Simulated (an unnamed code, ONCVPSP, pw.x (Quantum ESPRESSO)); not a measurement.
**From atom to crystal: ONCV potential for Au**

ONCVPSP 4.0.1.1 (patched build) input, shortened (lines: element, Z, core and valence counts, functional; n l f; lmax; l rc ep ncon nbas qcut; lloc lpopt rc5 dvloc0; l nproj debl; icmod fcfact rcfact), PBE, scalar-relativistic:

```
  Au 79.00   10    3        4      upf
    1    0    2.00
    2    0    2.00
    2    1    6.00
    3    0    2.00
    3    1    6.00
    3    2   10.00
    4    0    2.00
    4    1    6.00
    4    2   10.00
    4    3   14.00
    5    0    2.00
    5    1    6.00
    5    2   10.00
    2
    0    1.65    0.00    4    7    6.70
    1    1.98    0.00    4    8    9.70
    2    1.30    0.00    4    8    8.30
    4    5    1.00    2.00
    0    3    3.00
    1    2    3.20
    2    2    3.10
    3    3.75    1.15
```

In the s channel the program set the typed energies aside and used -4.295, 0.050, 3.050 Ha.

Crystal test: bcc Au in pw.x 7.5, no spin, 14³ k-points, Fermi–Dirac smearing 0.01 Ry, cutoffs 70/280 Ry. The lattice is a test structure that the element need not adopt, and mesh and smearing are coarse.

pw.x input:

```
&control
  calculation='scf', prefix='x', pseudo_dir='./', outdir='./tmp', tstress=.true., disk_io='none'
/
&system
  ibrav=0, nat=1, ntyp=1, ecutwfc=70, ecutrho=280, nbnd=18,
  occupations='smearing', smearing='fd', degauss=0.01
/
&electrons
  conv_thr=1e-09, mixing_beta=0.4, electron_maxstep=70
/
ATOMIC_SPECIES
Au 1.0 Au.UPF
CELL_PARAMETERS angstrom
  -1.65114704 1.65114704 1.65114704
  1.65114704 -1.65114704 1.65114704
  1.65114704 1.65114704 -1.65114704
ATOMIC_POSITIONS crystal
Au 0.0000 0.0000 0.0000
K_POINTS automatic
14 14 14 0 0 0
```

```bash
pw.x < Au.scf.in > Au.scf.out
```

How does the run end?

It converges; the pressure is -1.42 GPa against 0.07 GPa from all-electron LAPW.  The log shows:

```
     iteration #  1     ecut=    70.00 Ry     beta= 0.40
     total energy              =    -283.26320946 Ry
     estimated scf accuracy    <       2.46752101 Ry
     iteration #  2     ecut=    70.00 Ry     beta= 0.40
     total energy              =    -283.74138474 Ry
     estimated scf accuracy    <       0.00291904 Ry
     iteration #  3     ecut=    70.00 Ry     beta= 0.40
     total energy              =    -283.74248810 Ry
     estimated scf accuracy    <       0.00131350 Ry
     iteration #  4     ecut=    70.00 Ry     beta= 0.40
     total energy              =    -283.74256176 Ry
     estimated scf accuracy    <       0.00097408 Ry
     iteration #  5     ecut=    70.00 Ry     beta= 0.40
     total energy              =    -283.74262318 Ry
     estimated scf accuracy    <       0.00006709 Ry
     iteration #  6     ecut=    70.00 Ry     beta= 0.40
     c_bands:  1 eigenvalues not converged
     total energy              =    -283.74263848 Ry
     estimated scf accuracy    <       0.00000013 Ry
     iteration #  7     ecut=    70.00 Ry     beta= 0.40
     total energy              =    -283.74263854 Ry
     estimated scf accuracy    <       0.00000001 Ry
     iteration #  8     ecut=    70.00 Ry     beta= 0.40
     total energy              =    -283.74263854 Ry
     estimated scf accuracy    <          5.7E-09 Ry
     iteration #  9     ecut=    70.00 Ry     beta= 0.40
     the Fermi energy is    19.1701 ev
!    total energy              =    -283.74263854 Ry
     estimated scf accuracy    <          1.3E-12 Ry
     smearing contrib. (-TS)   =      -0.00147582 Ry
     The total energy is F=E-TS. E is the sum of the following terms:
     one-electron contribution =     -91.96690792 Ry
     hartree contribution      =      55.05846347 Ry
     xc contribution           =     -36.30828618 Ry
     ewald contribution        =    -210.52443209 Ry
     convergence has been achieved in   9 iterations
          total   stress  (Ry/bohr**3)                   (kbar)     P=      -14.19
     Message from routine punch:
     Nothing written, as per user request (disk_io='none')
```

Run time: one of the runs behind this, made with ONCVPSP, took 4.7 s on one thread of Intel Xeon Platinum 8488C. Launch command: `oncvpsp.x < Au.dat > Au.out`. The host was shared with other jobs, which can slow a run.
